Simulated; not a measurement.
# Formation energy of BaCeO3 in the perovskite structure

Level of theory: DFT, PBE, scalar-relativistic, no spin polarisation; plane waves to 420 eV with PAW datasets, 6×6×6 k-mesh, Gaussian smearing of 0.05 eV; PAW files: the program's generated set soft_2.

The compound is reported in the structure type of the start. The ideal cubic cell shuts out tilts of the octahedra, which such structures often take.

The structure is cubic, space group Pm-3m (No. 221). The conventional cell has a = 4.469 Å, b = 4.469 Å, c = 4.469 Å, α = 90.00°, β = 90.00°, γ = 90.00°. Ba (site symmetry m-3m) has 12 O at 3.16 Å as nearest neighbours. Around Ce (site symmetry m-3m) lie 6 O at 2.23 Å. Around O (site symmetry 4/mmm) lie 2 Ce at 2.23 Å. (Neighbours are counted to 15 % beyond the shortest distance.)

The elements were computed in their standard states (gases as isolated molecules) with the same datasets, cutoff and functional. Total energies depend on the potentials used, so only differences within one code and one set of settings carry meaning.

Energy of the relaxed cell (5 atoms, smearing extrapolated to zero): -14235.616 eV. Elements, in eV/atom: Ba -5949.540, Ce -6575.590, O -564.968.

**Question.** What is the formation energy?

**Answer.** [-14235.616 − (1 × -5949.540 + 1 × -6575.590 + 3 × -564.968)] / 5 = -3.12 eV/atom, or -301 kJ per mole of atoms.

The value is for 0 K, without zero-point energy and without any correction for the binding of gas molecules. Uncorrected semilocal values for oxides, chalcogenides and halides often miss by tenths of an eV an atom. A negative value shows stability against the elements alone, not against other compounds or structures.

These numbers lack spin–orbit coupling.

Run time: a run of the PBE single point behind this (5 atoms in its input) needed 25 s of wall time on 4 threads of AMD EPYC (Zen 3), with a peak memory of 0.53 GiB. The command was `dft run input.yaml --threads 4 --pin off --max-ram 8192MiB --backend cpu --events-out ev --progress --plain --runs-dir out`. The host was shared with other jobs. The program was a development build.
